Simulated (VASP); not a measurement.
Crystal: TbTe.

```xyz
2
Lattice="0.0000 3.0550 3.0550 3.0550 0.0000 3.0550 3.0550 3.0550 0.0000" Properties=species:S:1:pos:R:3 pbc="T T T"
Tb    3.0550    3.0550    3.0550
Te    0.0000    0.0000    0.0000
```

The cell comes from a database or a generator and needn't be the stable form of this composition.

Base run:

- Program: VASP 6.6.1
- Functional: r2SCAN
- Potentials or basis: VASP PAW PBE potentials, release 64 (Tb, Te)
- Cutoff: 520 eV
- k mesh: 5 × 5 × 5
- Occupations: gaussian, width 0.05 eV
- Spin: collinear spin, typed start
- Starting moments: [6.0, 0.0] μB
- Hubbard terms: Tb f U = 1.0 eV

Its results: band gap on the k mesh none (metal or under the smearing width); pressure 2.8 GPa; net moment 5.82 μB per cell; site moments Tb +5.68; Te -0.03 μB.

Question: The run is repeated on the same cell with these changes: spin from collinear spin, typed start to collinear spin, twin_end start; moments at the start from [6.0, 0.0] to [6.34, -0.04]. What comes out?

Answer: Band gap on the k mesh none (metal or under the smearing width); pressure 3.4 GPa; net moment 5.82 μB per cell; site moments Tb +5.70; Te -0.04 μB.

Caveats: the magnetic or orbital state may not be the lowest; the PAW data sets were made with another functional, which shifts forces and pressure a little; spin-orbit coupling is left out, which moves the levels of the heavy elements.

Of two timed runs behind this (r2SCAN+U single point; inputs of 2 atoms), the shorter took 62 s of wall time and the longer 64 s, on one MPI rank of Intel Xeon 6975P-C (Granite Rapids). Launch command: `mpirun -np 1 vasp_std > vasp.out`. The hosts were shared, so the times are rough.
